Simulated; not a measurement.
**ZrSSe: the cell at several levels of theory**

One table from this session's results is given with a row withheld; the runs are named, their logs left out.

Code: an electronic-structure code. PAW datasets, plane waves, zero pressure. No spin polarisation and no zero-point or thermal motion; the cell was built from a prototype and may be hypothetical.

**Starting point**

The sheet's in-plane cell has a = 4.199 Å, b = 4.199 Å (γ = 120.0°), and its outermost atoms lie 3.41 Å apart along the normal. Zr has 3 S at 2.96 Å and 3 Se at 2.96 Å; S has 3 Zr at 2.96 Å; Se has 3 Zr at 2.96 Å.

Coordinates:

```cif
data_structure
_symmetry_space_group_name_H-M 'P 1'
_symmetry_Int_Tables_number 1
_cell_length_a 4.1994
_cell_length_b 4.1994
_cell_length_c 18.0000
_cell_angle_alpha 90.000
_cell_angle_beta 90.000
_cell_angle_gamma 120.000
_cell_volume 274.90
loop_
_atom_site_label
_atom_site_type_symbol
_atom_site_fract_x
_atom_site_fract_y
_atom_site_fract_z
_atom_site_occupancy
Zr1 Zr 0.00000 0.00000 0.50000 1
S1 S 0.33333 0.66667 0.59480 1
Se1 Se 0.66667 0.33333 0.40520 1
```
The sheet repeats along a and b alone.

The first run:

File input.yaml:

```yaml
crystal:
  lattice:
    - [4.19939369, 0.0, 0.0]
    - [-2.099696845, 3.636781616, 0.0]
    - [0.0, 0.0, 18.0]
  atoms:
    - { symbol: Zr, position: [0.0, 0.0, 0.5] }
    - { symbol: S, position: [0.3333333333, 0.6666666667, 0.5947985195] }
    - { symbol: Se, position: [0.6666666667, 0.3333333333, 0.4052014805] }
  periodic: [true, true, false]
kpoints:
  mp_grid: { grid: [6, 6, 1] }
hamiltonian:
  xc: pbe
scf:
  occupations: { method: fermi_dirac, width: 0.02 }
relax:
  f_tol: 0.005
  cell: {}
```

Steps of the session up to this table: Relaxation with PBE; r2SCAN: cell and atoms; Relaxing with PBEsol; Relaxing with LDA; HSE06: cell and atoms.

One of the session's tables, all rows but one given; the rest of the session is left out.

```
 level  a (Å)  area (Å²/atom)
   PBE  3.748           4.054
r2SCAN  3.751           4.061
PBEsol  3.685           3.920
   LDA  3.657           3.860
 HSE06      ?               ?
```

Estimate the missing values for HSE06.

The run gave: a (Å): 3.738; area (Å²/atom): 4.033. In the column «a (Å)» it lies between PBEsol (3.685) and PBE (3.748).

The area runs from LDA (least) to r2SCAN (most), a spread of 5.2 %, or 2.6 % in length if all axes shared it alike. LDA's area lies 4.8 % below PBE's. The meshes differ: PBE 6×6×1, r2SCAN 12×12×1, PBEsol 12×12×1, LDA 12×12×1, HSE06 6×6×1.

To keep in mind: Warnings in the runs' records: band table not solved further, slab cell height set, xc potential rough in thin density.

Wall-clock times with 3 atoms in the input: r2SCAN relaxation, 11 s; LDA relaxation, 12 s; PBE relaxation, 13 s; PBEsol relaxation, 20 s; HSE06 relaxation, 97 s. They ran on one NVIDIA H100 GPU, with 2 threads of AMD EPYC 7R13 (Zen 3). This isn't a like-for-like benchmark. The hosts were shared, and the program was a development build.
